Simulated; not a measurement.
# Cost of a DFT run on K₂CO₃

```yaml
crystal:
  lattice:
    - [2.8748398083, -5.025270643, 0.0]
    - [2.8748398083, 5.025270643, 0.0]
    - [-0.8418939753, 0.0, 7.0603349776]
  atoms:
    - { symbol: K, position: [0.665368899, 0.334631101, 0.25] }
    - { symbol: K, position: [0.334631101, 0.665368899, 0.75] }
    - { symbol: K, position: [0.0, 0.0, 0.5] }
    - { symbol: K, position: [0.0, 0.0, 0.0] }
    - { symbol: C, position: [0.667095312, 0.332904688, 0.75] }
    - { symbol: C, position: [0.332904688, 0.667095312, 0.25] }
    - { symbol: O, position: [0.7980938948, 0.2019061052, 0.75] }
    - { symbol: O, position: [0.2019061052, 0.7980938948, 0.25] }
    - { symbol: O, position: [0.7847654701, 0.5812538012, 0.7026970329] }
    - { symbol: O, position: [0.4187461988, 0.2152345299, 0.7973029671] }
    - { symbol: O, position: [0.2152345299, 0.4187461988, 0.2973029671] }
    - { symbol: O, position: [0.5812538012, 0.7847654701, 0.2026970329] }
kpoints:
  mp_grid: { grid: [4, 4, 3] }
scf:
  occupations: { method: fermi_dirac, width: 0.02 }
hamiltonian:
  xc: pbe
  pseudopotentials: { kind: paw }
output:
  forces: true
  stress: true
  populations: true
  efg:
    quadrupole_moments_barn: { K: 0.0603, O: -0.02558 }
    contact_densities: true
  write_density: true
  write_potential: true
  elf: true
  volumetric_format: npy
```

```sh
dft run input.yaml --threads 1 --pin off --max-ram 3072MiB --backend cpu --events-out ev --progress --plain --runs-dir out
```

It runs on 1 thread of Arm Neoverse V1 (aarch64; 8 cores open to the job, memory cap 3.0 GiB, no GPU), a shared host with a load of 0.6 a core.

Problem. Estimate the wall time and the peak memory.

Solution. About 16 s of wall time (16 s of CPU time) and 0.5 GiB. The run holds 80 valence electrons in 52 bands, about 4017 plane waves a k-point and 17 irreducible k-points, and took 7 SCF iterations. Times on a shared host vary by tens of per cent.
